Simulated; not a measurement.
## One input, then a changed one: TiS (CsCl type)

First run: DFT, PBE, PAW with the program's default frozen-core files, scalar-relativistic.

Command: `dft run input.yaml --threads 1 --pin off --max-ram 2048MiB --backend cpu --events-out ev --progress --plain --runs-dir out` It took 24 s on 1 thread of Arm Neoverse V1 (shared host), peak memory 0.34 GiB.

```yaml
crystal:
  lattice:
    - [2.717013802, 0.0, 0.0]
    - [0.0, 2.717013802, 0.0]
    - [0.0, 0.0, 2.717013802]
  atoms:
    - { symbol: Ti, position: [0.0, 0.0, 0.0] }
    - { symbol: S, position: [0.5, 0.5, 0.5] }
kpoints:
  mp_grid: { grid: [15, 15, 15] }
scf:
  occupations: { method: fermi_dirac, width: 0.05 }
hamiltonian:
  xc: pbe
  pseudopotentials: { kind: paw }
output:
  forces: true
  stress: true
  write_density: true
  write_potential: true
  elf: true
  volumetric_format: npy
relax:
  f_tol: 0.005
  max_steps: 40
  cell: {}
```

The start is a guessed cell of a prototype that needn't be stable.

This run: cell relaxed at zero pressure.

It converges in 56 SCF iterations over all geometries at a pressure of 0.00 GPa, ending at 14.23 Å³/atom, cutoff 420 eV.

The input is then changed:

```diff
   occupations: { method: fermi_dirac, width: 0.05 }
+  eigensolver: { kind: davidson }
 hamiltonian:
   stress: true
-  write_density: true
-  write_potential: true
-  elf: true
-  volumetric_format: npy
 relax:
   cell: {}
+basis:
+  precision: f64
```

**Question.** Predict the outcome of the changed run.

**Answer.** It converges in 55 SCF iterations over all geometries at a pressure of 0.00 GPa, ending at 14.23 Å³/atom, cutoff 420 eV, free energy 0.0 meV/atom against the first run's.
